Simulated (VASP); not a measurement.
Input of a VASP 6.6.1 run:

Contents of INCAR:

```
SYSTEM = Si8H3
PREC = Accurate ; ENCUT = 400
EDIFF = 1E-7 ; ISMEAR = 0
SIGMA = 0.05 ; LREAL = Auto
LASPH = .TRUE. ; NELM = 100
ALGO = Normal ; ISIF = 2
LWAVE = .FALSE. ; LCHARG = .FALSE.
GGA = PE ; IVDW = 12
NBANDS = 144 ; ISYM = 0
LUSENCCL = .FALSE.
```

File KPOINTS:

```
regular mesh
0
G
  1 1 1
  0 0 0
```

POSCAR

```
Si8H3
1.0
    7.6805938572      7.6805938572      0.0000000000
   -7.6805938572      7.6805938572      0.0000000000
    0.0000000000      0.0000000000     23.4276500000
Si H
48 18
Direct
    0.7005149941      0.2994850059      0.4169282877
    0.7994850059      0.7005149941      0.4169282877
    0.0494850059      0.9505149941      0.4310142076
    0.2994850059      0.2005149941      0.4169282877
    0.9505149941      0.5494850059      0.4451001274
    0.2005149941      0.7994850059      0.4310142076
    0.4505149941      0.0494850059      0.4451001274
    0.5494850059      0.4505149941      0.4451001274
    0.8750000000      0.3750000000      0.3773276449
    0.8750000000      0.8750000000      0.3773276449
    0.1250000000      0.1250000000      0.3773276449
    0.3750000000      0.3750000000      0.3773276449
    0.1250000000      0.6250000000      0.3773276449
    0.3750000000      0.8750000000      0.3773276449
    0.6250000000      0.1250000000      0.3773276449
    0.6250000000      0.6250000000      0.3773276449
    0.0000000000      0.2500000000      0.3193726217
    0.0000000000      0.7500000000      0.3193726217
    0.2500000000      0.0000000000      0.3193726217
    0.5000000000      0.2500000000      0.3193726217
    0.2500000000      0.5000000000      0.3193726217
    0.5000000000      0.7500000000      0.3193726217
    0.7500000000      0.0000000000      0.3193726217
    0.7500000000      0.5000000000      0.3193726217
    0.8750000000      0.1250000000      0.2614175984
    0.8750000000      0.6250000000      0.2614175984
    0.1250000000      0.8750000000      0.2614175984
    0.3750000000      0.1250000000      0.2614175984
    0.1250000000      0.3750000000      0.2614175984
    0.3750000000      0.6250000000      0.2614175984
    0.6250000000      0.8750000000      0.2614175984
    0.6250000000      0.3750000000      0.2614175984
    0.7500000000      0.2500000000      0.2034625752
    0.7500000000      0.7500000000      0.2034625752
    0.0000000000      0.0000000000      0.2034625752
    0.2500000000      0.2500000000      0.2034625752
    0.0000000000      0.5000000000      0.2034625752
    0.2500000000      0.7500000000      0.2034625752
    0.5000000000      0.0000000000      0.2034625752
    0.5000000000      0.5000000000      0.2034625752
    0.8750000000      0.3750000000      0.1455075520
    0.8750000000      0.8750000000      0.1455075520
    0.1250000000      0.1250000000      0.1455075520
    0.3750000000      0.3750000000      0.1455075520
    0.1250000000      0.6250000000      0.1455075520
    0.3750000000      0.8750000000      0.1455075520
    0.6250000000      0.1250000000      0.1455075520
    0.6250000000      0.6250000000      0.1455075520
    0.9516281893      0.2983718107      0.1067115140
    0.7983718107      0.4516281893      0.1067115140
    0.9516281893      0.7983718107      0.1067115140
    0.7983718107      0.9516281893      0.1067115140
    0.2016281893      0.0483718107      0.1067115140
    0.0483718107      0.2016281893      0.1067115140
    0.4516281893      0.2983718107      0.1067115140
    0.2983718107      0.4516281893      0.1067115140
    0.2016281893      0.5483718107      0.1067115140
    0.0483718107      0.7016281893      0.1067115140
    0.4516281893      0.7983718107      0.1067115140
    0.2983718107      0.9516281893      0.1067115140
    0.7016281893      0.0483718107      0.1067115140
    0.5483718107      0.2016281893      0.1067115140
    0.7016281893      0.5483718107      0.1067115140
    0.5483718107      0.7016281893      0.1067115140
    0.2327710318      0.7672289682      0.4878166351
    0.2672289682      0.2327710318      0.4737307153
```

Potentials or basis: VASP PAW PBE potentials, release 64 (Si, H).

The run is started by

```bash
$ cat potpaw_PBE.64/Si/POTCAR potpaw_PBE.64/H/POTCAR > POTCAR
$ mpirun -np 1 vasp_gam > vasp.out
```

Question: What does it give for the dispersion energy per atom?

Answer: -0.191 eV.

Question: Predict the largest force.

Answer: 2.236 eV/Å.

Question: What does it give for the band gap on the k mesh?

Answer: 0.05 eV, direct.

Forces in eV/Å, atoms in the order of the input:
```
Si  -0.508 -0.020 -0.548
Si   0.863 -0.103 -0.290
Si  -0.946  0.068 -1.037
Si   0.568  0.079  0.020
Si   0.639 -0.054 -1.045
Si   0.938 -0.050 -2.029
Si   0.851  0.020 -1.498
Si  -0.612 -0.032 -1.138
Si  -0.419  1.221  0.760
Si  -0.160  0.928  0.398
Si   0.243 -0.912 -0.229
Si   0.707  1.223  0.026
Si  -1.251 -0.379  0.977
Si  -1.087  0.472  0.927
Si  -0.235 -1.200  0.770
Si   0.238 -1.157  0.625
Si   0.074 -0.117  0.406
Si   0.604 -0.010 -0.442
Si   0.292 -0.283 -0.474
Si  -0.395  0.321 -0.431
Si   0.066  0.102  0.462
Si  -0.097 -0.138  0.443
Si  -0.062  0.139  0.368
Si   0.066 -0.078 -0.405
Si   0.034 -0.013  0.006
Si   0.010  0.013  0.008
Si  -0.204  0.074 -0.051
Si   0.043 -0.002  0.022
Si   0.000  0.015  0.045
Si   0.023  0.016 -0.006
Si   0.012 -0.010  0.059
Si  -0.080 -0.075 -0.015
Si  -0.087  0.059 -0.134
Si   0.083 -0.052 -0.149
Si   0.113  0.035 -0.173
Si   0.096  0.069 -0.149
Si  -0.070  0.037 -0.171
Si  -0.074 -0.060 -0.128
Si  -0.085 -0.065 -0.189
Si   0.088 -0.035 -0.154
Si   0.110 -0.033  0.077
Si  -0.112  0.050  0.081
Si  -0.101 -0.052  0.076
Si  -0.097  0.019  0.074
Si   0.119  0.023  0.071
Si   0.097  0.013  0.073
Si   0.077  0.008  0.082
Si  -0.110 -0.026  0.080
H   -0.278  0.018  0.033
H    0.265  0.002  0.065
H   -0.266 -0.010  0.067
H    0.266 -0.031  0.031
H   -0.272  0.019  0.062
H    0.278  0.027  0.034
H   -0.275 -0.014  0.057
H    0.293 -0.011  0.037
H   -0.293 -0.004  0.035
H    0.269 -0.008  0.062
H   -0.282 -0.022  0.033
H    0.271  0.007  0.061
H   -0.262  0.002  0.037
H    0.268 -0.006  0.066
H   -0.266  0.009  0.067
H    0.282  0.018  0.037
H    0.488  0.007  1.476
H   -0.750 -0.052  1.689
```

PBE gaps usually lie below the measured ones, often by a third to a half.

Time and hardware: the PBE+D3(BJ) single point behind this (66 atoms in its input) took 1.8 min on one NVIDIA H100 GPU, with one MPI rank of AMD EPYC 7R13 (Zen 3). The host and GPU were shared with other jobs, which can slow a run.
